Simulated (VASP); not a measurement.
# HfSiO₄: extra electron on Hf

HfSiO₄, I4_1/amd (no. 141), 72 atoms in the cell. PBE, DFT+U, excess carrier in a supercell; PAW potentials Hf_pv, Si, O (PBE set).

Charge (e): -1; Cation: Hf.

## Input

INCAR.step1:
```
  ALGO = Normal
  EDIFF = 1E-7
  EDIFFG = -0.005
  ENCUT = 600
  IBRION = 2
  ISIF = 3
  ISMEAR = 0
  KPAR = 4
  LASPH = T
  LCHARG = F
  LDAU = T
  LDAUJ = 0 0 0
  LDAUL = 2 -1 -1
  LDAUTYPE = 2
  LDAUU = 6 0 0
  LMAXMIX = 4
  LREAL = F
  LWAVE = F
  NELM = 100
  NSW = 30
  PREC = Accurate
  SIGMA = 0.05
```

INCAR.step2:
```
  ALGO = Normal
  EDIFF = 1E-6
  ENCUT = 460
  ISMEAR = 0
  KPAR = 2
  LASPH = T
  LCHARG = F
  LDAU = T
  LDAUJ = 0 0 0
  LDAUL = 2 -1 -1
  LDAUTYPE = 2
  LDAUU = 6 0 0
  LMAXMIX = 4
  LORBIT = 11
  LREAL = Auto
  LWAVE = F
  NCORE = 2
  NELM = 100
  PREC = Accurate
  SIGMA = 0.05
```

INCAR.step3, as INCAR.step2 but for:
```
+ ISPIN = 2
+ MAGMOM = 0.083 0.083 0.083 0.083 0.083 0.083 0.083 0.083 0.083 0.083 0.083 0.083 0.0 0.0 0.0 0.0 0.0 0.0 0.0 0.0 0.0 0.0 0.0 0.0 0.0 0.0 0.0 0.0 0.0 0.0 0.0 0.0 0.0 0.0 0.0 0.0 0.0 0.0 0.0 0.0 0.0 0.0 0.0 0.0 0.0 0.0 0.0 0.0 0.0 0.0 0.0 0.0 0.0 0.0 0.0 0.0 0.0 0.0 0.0 0.0 0.0 0.0 0.0 0.0 0.0 0.0 0.0 0.0 0.0 0.0 0.0 0.0
+ NELECT = 457.0
+ NUPDOWN = 1
```

INCAR.step4:
```
  ALGO = Normal
  EDIFF = 1E-5
  EDIFFG = -0.04
  ENCUT = 460
  IBRION = 2
  ISMEAR = 0
  ISPIN = 2
  ISYM = 0
  KPAR = 2
  LASPH = T
  LCHARG = F
  LDAU = T
  LDAUJ = 0 0 0
  LDAUL = 2 -1 -1
  LDAUTYPE = 2
  LDAUU = 6 0 0
  LMAXMIX = 4
  LORBIT = 11
  LREAL = Auto
  LWAVE = F
  MAGMOM = 1.0 0.0 0.0 0.0 0.0 0.0 0.0 0.0 0.0 0.0 0.0 0.0 0.0 0.0 0.0 0.0 0.0 0.0 0.0 0.0 0.0 0.0 0.0 0.0 0.0 0.0 0.0 0.0 0.0 0.0 0.0 0.0 0.0 0.0 0.0 0.0 0.0 0.0 0.0 0.0 0.0 0.0 0.0 0.0 0.0 0.0 0.0 0.0 0.0 0.0 0.0 0.0 0.0 0.0 0.0 0.0 0.0 0.0 0.0 0.0 0.0 0.0 0.0 0.0 0.0 0.0 0.0 0.0 0.0 0.0 0.0 0.0
  NCORE = 2
  NELECT = 457.0
  NELM = 100
  NSW = 30
  NUPDOWN = 1
  PREC = Accurate
  SIGMA = 0.05
```

KPOINTS.step1:
```
k-points
0
Gamma
  5 5 5
```

KPOINTS.step2:
```
k-points
0
Gamma
  2 2 1
```

POSCAR.step1:
```
HfSiO4
1.0
   -3.2862500000      3.2862500000      2.9816000000
    3.2862500000     -3.2862500000      2.9816000000
    3.2862500000      3.2862500000     -2.9816000000
Hf Si O
2 2 8
Direct
    0.0000000000      0.0000000000      0.0000000000
    0.7500000000      0.2500000000      0.5000000000
    0.5000000000      0.5000000000      0.0000000000
    0.2500000000      0.7500000000      0.5000000000
    0.6802000000      0.4957000000      0.8155000000
    0.2457000000      0.9302000000      0.3155000000
    0.6802000000      0.8647000000      0.1845000000
    0.6147000000      0.9302000000      0.6845000000
    0.0698000000      0.3853000000      0.3155000000
    0.5043000000      0.3198000000      0.1845000000
    0.0698000000      0.7543000000      0.6845000000
    0.1353000000      0.3198000000      0.8155000000
```

POSCAR.step2:
```
HfSiO4
1.0
    6.7292608990      0.0000000000      0.0000000000
    0.0000000000      6.7292608990      0.0000000000
    0.0000000000      0.0000000000     18.1992129695
Hf Si O
12 12 48
Direct
    0.0000000000      0.0000000000      0.0000000000
    0.0000000000      0.0000000000      0.3333333330
    0.5000000000      0.5000000000      0.1666666670
    0.0000000000      0.0000000000      0.6666666670
    0.5000000000      0.5000000000      0.5000000000
    0.5000000000      0.5000000000      0.8333333330
    0.0000000000      0.5000000000      0.0833333330
    0.0000000000      0.5000000000      0.4166666670
    0.5000000000      0.0000000000      0.2500000000
    0.0000000000      0.5000000000      0.7500000000
    0.5000000000      0.0000000000      0.5833333330
    0.5000000000      0.0000000000      0.9166666670
    0.0000000000      0.0000000000      0.1666666670
    0.0000000000      0.0000000000      0.5000000000
    0.5000000000      0.5000000000      0.3333333330
    0.0000000000      0.0000000000      0.8333333330
    0.5000000000      0.5000000000      0.6666666670
    0.5000000000      0.5000000000      0.0000000000
    0.5000000000      0.0000000000      0.0833333330
    0.5000000000      0.0000000000      0.4166666670
    0.0000000000      0.5000000000      0.2500000000
    0.5000000000      0.0000000000      0.7500000000
    0.0000000000      0.5000000000      0.5833333330
    0.0000000000      0.5000000000      0.9166666670
    0.3173552520      0.5000000000      0.0598098200
    0.3173552520      0.5000000000      0.3931431540
    0.8173552520      0.0000000000      0.2264764870
    0.3173552520      0.5000000000      0.7264764870
    0.8173552520      0.0000000000      0.5598098200
    0.8173552520      0.0000000000      0.8931431540
    0.5000000000      0.8173552520      0.1431431540
    0.5000000000      0.8173552520      0.4764764870
    0.0000000000      0.3173552520      0.3098098200
    0.5000000000      0.8173552520      0.8098098200
    0.0000000000      0.3173552520      0.6431431540
    0.0000000000      0.3173552520      0.9764764870
    0.1826447480      0.0000000000      0.2264764870
    0.1826447480      0.0000000000      0.5598098200
    0.6826447480      0.5000000000      0.3931431540
    0.1826447480      0.0000000000      0.8931431540
    0.6826447480      0.5000000000      0.7264764870
    0.6826447480      0.5000000000      0.0598098200
    0.5000000000      0.1826447480      0.1431431540
    0.5000000000      0.1826447480      0.4764764870
    0.0000000000      0.6826447480      0.3098098200
    0.5000000000      0.1826447480      0.8098098200
    0.0000000000      0.6826447480      0.6431431540
    0.0000000000      0.6826447480      0.9764764870
    0.3173552520      0.0000000000      0.0235235130
    0.3173552520      0.0000000000      0.3568568460
    0.8173552520      0.5000000000      0.1901901800
    0.3173552520      0.0000000000      0.6901901800
    0.8173552520      0.5000000000      0.5235235130
    0.8173552520      0.5000000000      0.8568568460
    0.0000000000      0.1826447480      0.1068568460
    0.0000000000      0.1826447480      0.4401901800
    0.5000000000      0.6826447480      0.2735235130
    0.0000000000      0.1826447480      0.7735235130
    0.5000000000      0.6826447480      0.6068568460
    0.5000000000      0.6826447480      0.9401901800
    0.6826447480      0.0000000000      0.0235235130
    0.6826447480      0.0000000000      0.3568568460
    0.1826447480      0.5000000000      0.1901901800
    0.6826447480      0.0000000000      0.6901901800
    0.1826447480      0.5000000000      0.5235235130
    0.1826447480      0.5000000000      0.8568568460
    0.5000000000      0.3173552520      0.9401901800
    0.5000000000      0.3173552520      0.2735235130
    0.0000000000      0.8173552520      0.1068568460
    0.5000000000      0.3173552520      0.6068568460
    0.0000000000      0.8173552520      0.4401901800
    0.0000000000      0.8173552520      0.7735235130
```

POSCAR.step4:
```
HfSiO4
1.0
    6.7292608990      0.0000000000      0.0000000000
    0.0000000000      6.7292608990      0.0000000000
    0.0000000000      0.0000000000     18.1992129695
Hf Si O
12 12 48
Direct
    0.0000000000      0.0000000000      0.0000000000
    0.0000000000      0.0000000000      0.3333333330
    0.5000000000      0.5000000000      0.1666666670
    0.0000000000      0.0000000000      0.6666666670
    0.5000000000      0.5000000000      0.5000000000
    0.5000000000      0.5000000000      0.8333333330
    0.0000000000      0.5000000000      0.0833333330
    0.0000000000      0.5000000000      0.4166666670
    0.5000000000      0.0000000000      0.2500000000
    0.0000000000      0.5000000000      0.7500000000
    0.5000000000      0.0000000000      0.5833333330
    0.5000000000      0.0000000000      0.9166666670
    0.0000000000      0.0000000000      0.1666666670
    0.0000000000      0.0000000000      0.5000000000
    0.5000000000      0.5000000000      0.3333333330
    0.0000000000      0.0000000000      0.8333333330
    0.5000000000      0.5000000000      0.6666666670
    0.5000000000      0.5000000000      0.0000000000
    0.5000000000      0.0000000000      0.0833333330
    0.5000000000      0.0000000000      0.4166666670
    0.0000000000      0.5000000000      0.2500000000
    0.5000000000      0.0000000000      0.7500000000
    0.0000000000      0.5000000000      0.5833333330
    0.0000000000      0.5000000000      0.9166666670
    0.3173552520      0.5000000000      0.0598098200
    0.3173552520      0.5000000000      0.3931431540
    0.8173552520      0.0000000000      0.2264764870
    0.3173552520      0.5000000000      0.7264764870
    0.8173552520      0.0000000000      0.5598098200
    0.8110098300      0.0000000000      0.8894506860
    0.5000000000      0.8173552520      0.1431431540
    0.5000000000      0.8173552520      0.4764764870
    0.0000000000      0.3173552520      0.3098098200
    0.5000000000      0.8173552520      0.8098098200
    0.0000000000      0.3173552520      0.6431431540
    0.0000000000      0.3297488870      0.9755588650
    0.1826447480      0.0000000000      0.2264764870
    0.1826447480      0.0000000000      0.5598098200
    0.6826447480      0.5000000000      0.3931431540
    0.1826447480      0.0000000000      0.8931431540
    0.6826447480      0.5000000000      0.7264764870
    0.6826447480      0.5000000000      0.0598098200
    0.5000000000      0.1826447480      0.1431431540
    0.5000000000      0.1826447480      0.4764764870
    0.0000000000      0.6826447480      0.3098098200
    0.5000000000      0.1826447480      0.8098098200
    0.0000000000      0.6826447480      0.6431431540
    0.0000000000      0.6702511130      0.9755588650
    0.3297488870      0.0000000000      0.0244411350
    0.3173552520      0.0000000000      0.3568568460
    0.8173552520      0.5000000000      0.1901901800
    0.3173552520      0.0000000000      0.6901901800
    0.8173552520      0.5000000000      0.5235235130
    0.8173552520      0.5000000000      0.8568568460
    0.0000000000      0.1889901700      0.1105493140
    0.0000000000      0.1826447480      0.4401901800
    0.5000000000      0.6826447480      0.2735235130
    0.0000000000      0.1826447480      0.7735235130
    0.5000000000      0.6826447480      0.6068568460
    0.5000000000      0.6826447480      0.9401901800
    0.6702511130      0.0000000000      0.0244411350
    0.6826447480      0.0000000000      0.3568568460
    0.1826447480      0.5000000000      0.1901901800
    0.6826447480      0.0000000000      0.6901901800
    0.1826447480      0.5000000000      0.5235235130
    0.1826447480      0.5000000000      0.8568568460
    0.5000000000      0.3173552520      0.9401901800
    0.5000000000      0.3173552520      0.2735235130
    0.0000000000      0.8173552520      0.1068568460
    0.5000000000      0.3173552520      0.6068568460
    0.0000000000      0.8173552520      0.4401901800
    0.0000000000      0.8173552520      0.7735235130
```

Commands (each step's output is kept before the next begins):
```
cat potpaw_PBE.64/Hf_pv/POTCAR potpaw_PBE.64/Si/POTCAR potpaw_PBE.64/O/POTCAR > POTCAR
cp INCAR.step1 INCAR
cp KPOINTS.step1 KPOINTS
cp POSCAR.step1 POSCAR
mpirun -np 4 vasp_std > vasp.out
rm WAVECAR CHG
cp INCAR.step2 INCAR
cp KPOINTS.step2 KPOINTS
cp POSCAR.step2 POSCAR
mpirun -np 4 vasp_std > vasp.out
rm WAVECAR CHG
cp INCAR.step3 INCAR
mpirun -np 4 vasp_std > vasp.out
rm WAVECAR CHG
cp INCAR.step4 INCAR
cp POSCAR.step4 POSCAR
mpirun -np 4 vasp_std > vasp.out
```

## Result

- Trapped less spread-out state (eV): -0.318
- Largest moment of a site (μB): 0.79
- The same in the spread-out state (μB): 0.05
- Change of that cation's bonds (Å): 0.045
- Electron's level over the valence top (eV): 5.10
- Host's gap (eV): 5.63
- Trapped: yes

Supercell on the primitive cell's vectors: (0 1 1), (1 0 1), (3 3 0).

Limits: whether the electron traps hangs on U and on the cell's size; the cell is charged against a uniform background and no finite-size correction is added.

VASP 6.6.1 took 6472 s on 4 cores (AMD EPYC 9R45 (Zen 5)), a shared host.
